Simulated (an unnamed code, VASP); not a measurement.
**Two plane-wave programs on Hf2O3**

```
CELL_PARAMETERS angstrom
5.01374 0.00000 0.30476
0.00000 5.13898 0.00000
-0.53070 0.00000 5.15627
ATOMIC_POSITIONS crystal
Hf 0.27282 0.03213 0.21876
Hf 0.72718 0.53213 0.28124
Hf 0.73365 0.98603 0.74325
Hf 0.26635 0.48603 0.75675
O 0.44195 0.76333 0.48517
O 0.55805 0.26333 0.01483
O 0.50124 0.25820 0.51043
O 0.49876 0.75820 0.98957
O 0.90587 0.62871 0.65114
O 0.09413 0.12871 0.84886
```

Alike in both runs: functional PBE; k mesh 6 × 6 × 6; occupations gaussian, width 0.05 eV; no spin polarisation.

The unnamed code relaxed the structure, and its values are those at the end. VASP's run is a single point on that final structure, the one shown.

|  | VASP | unnamed code |
| --- | --- | --- |
| version | VASP 6.6.1 | unnamed code |
| potentials or method | VASP PAW PBE potentials, release 64 (Hf_pv, O) | scalar-relativistic, plane waves, PAW |
| plane-wave cutoff (eV) | 520 | 500 |
| valence electrons in the cell | 76 | 140 |

```csv
,VASP,unnamed code,unnamed code less VASP
gap on the k mesh at the Fermi level (eV),none,none,-
pressure (GPa),-2.5,0.0,+2.52
rms of the force components (eV/Å),0.062,0.001,-0.0613
```

A gap of «none» marks a metal or a gap that the smearing closes. With one functional, cell and mesh, what is left measures potentials, basis and numerics. The two sets of potentials don't hold the same shells in valence.

The runs have no spin-orbit coupling, so splittings on Hf are missing.

Cost of the runs:

|  | unnamed code | VASP |
| --- | --- | --- |
| wall time | 9.1 min | not given |
| run on | 4 threads | 1 core |
| processor | Intel Xeon 6975P-C (Granite Rapids) | Intel Xeon Platinum 8375C (Ice Lake) |
| launch command | `dft run input.yaml --threads 4 --pin off --max-ram 8192MiB --backend cpu --events-out ev --progress --plain --runs-dir out` | `mpirun -np 1 vasp_std > vasp.out` |

Each run was timed once on a shared host, so it is rough. The unnamed code's time covers its whole relaxation, of 23 steps. The unnamed code was a development build.
